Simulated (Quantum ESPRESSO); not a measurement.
A calculation with Quantum ESPRESSO 7.5 of Fe3Co (native input, structure typed inline):

File pw.in:

```
&CONTROL
  calculation = 'scf'
  prefix = 'pwscf'
  outdir = './tmp'
  pseudo_dir = './pseudo'
  tprnfor = .true.
  tstress = .true.
  disk_io = 'nowf'
/
&SYSTEM
  ibrav = 0
  nat = 4
  ntyp = 2
  ecutwfc = 64
  ecutrho = 782
  nbnd = 46
  occupations = 'smearing'
  smearing = 'fd'
  degauss = 0.00367493
  nspin = 2
  starting_magnetization(1) = 0.1875
  starting_magnetization(2) = 0.1176
/
&ELECTRONS
  conv_thr = 8d-10
  electron_maxstep = 120
  mixing_beta = 0.3
/
ATOMIC_SPECIES
Fe    55.8450 Fe.pbe-spn-kjpaw_psl.0.2.1.UPF
Co    58.9332 Co_pbe_v1.2.uspp.F.UPF
CELL_PARAMETERS angstrom
   4.1657346100    0.0000000000    0.0000000000
  -2.0828673000    3.6076320000    0.0000000000
   0.0000000000    0.0000000000    3.3268228900
ATOMIC_POSITIONS crystal
Fe     0.5000000000    0.0000000000    0.0000000000
Fe     0.0000000000    0.5000000000    0.0000000000
Fe     0.5000000000    0.5000000000    0.0000000000
Co     0.0000000000    0.0000000000    0.5000000000
K_POINTS automatic
7 7 8 0 0 0
```

Potentials or basis: SSSP 1.3 efficiency PBE.

The run is started by

```bash
$ OMP_NUM_THREADS=1 pw.x -in pw.in > pw.out
```

The cell was built by a generator and needn't be a form met in nature.

Q: Write the same calculation in another form: ASE script, structure from a POSCAR.

A: As run:

File run.py:

```python
import numpy as np
from ase.calculators.espresso import Espresso, EspressoProfile
from ase.io import read

atoms = read('POSCAR')
atoms.set_initial_magnetic_moments([3.0, 3.0, 3.0, 2.0])

input_data = {
    'control': {'calculation': 'scf', 'prefix': 'pwscf', 'outdir': './tmp', 'tprnfor': True, 'tstress': True, 'disk_io': 'nowf'},
    'system': {'ecutwfc': 64.0, 'ecutrho': 782.0, 'nbnd': 46, 'occupations': 'smearing', 'smearing': 'fd', 'degauss': 0.00367493, 'nspin': 2},
    'electrons': {'conv_thr': 8e-10, 'electron_maxstep': 120, 'mixing_beta': 0.3},
}
pseudopotentials = {'Fe': 'Fe.pbe-spn-kjpaw_psl.0.2.1.UPF', 'Co': 'Co_pbe_v1.2.uspp.F.UPF'}
profile = EspressoProfile(command='pw.x', pseudo_dir='pseudo')
dft = Espresso(profile=profile, input_data=input_data, pseudopotentials=pseudopotentials, kpts=(7, 7, 8), koffset=(0, 0, 0))
atoms.calc = dft

print(f'energy {atoms.get_potential_energy():.8f} eV')
print('forces (eV/A)')
print(np.round(atoms.get_forces(), 6))
print('stress (eV/A^3, Voigt)')
print(np.round(atoms.get_stress(), 8))
print(f'Fermi level {dft.get_fermi_level():.4f} eV')
```

File POSCAR:

```
Fe3Co
1.0
    4.1657346100      0.0000000000      0.0000000000
   -2.0828673000      3.6076320000      0.0000000000
    0.0000000000      0.0000000000      3.3268228900
Fe Co
3 1
Direct
    0.5000000000      0.0000000000      0.0000000000
    0.0000000000      0.5000000000      0.0000000000
    0.5000000000      0.5000000000      0.0000000000
    0.0000000000      0.0000000000      0.5000000000
```

Potentials or basis: SSSP 1.3 efficiency PBE.

Launch:

```console
$ OMP_NUM_THREADS=1 python run.py
```

Both were run:

|  | native input, structure typed inline | ASE script, structure from a POSCAR |
| --- | --- | --- |
| Pressure | 21.5 GPa | 21.5 GPa |
| Band gap on the k mesh | none (metal or under the smearing width) | none (metal or under the smearing width) |
| Net moment | 7.47 μB per cell | 7.47 μB per cell |
| Absolute moment | 7.77 μB per cell | 7.77 μB per cell |
| Site moments | Fe +1.84; Co +1.78 μB | Fe +1.84; Co +1.78 μB |
| Valence electrons inside the program's atomic spheres | Fe 13.66; Co 15.79 | Fe 13.66; Co 15.79 |

Keys that steer only the numerical path or the files written may differ.

Caveat: so large a pressure means that the cell lies far from this level's equilibrium, or that cutoff or potentials fall short.

Of two timed runs behind this (PBE single point; inputs of 4 atoms), the shorter needed 5.4 min of wall time and the longer 5.8 min, on one thread of Intel Xeon Platinum 8375C (Ice Lake). The hosts were shared with other jobs.
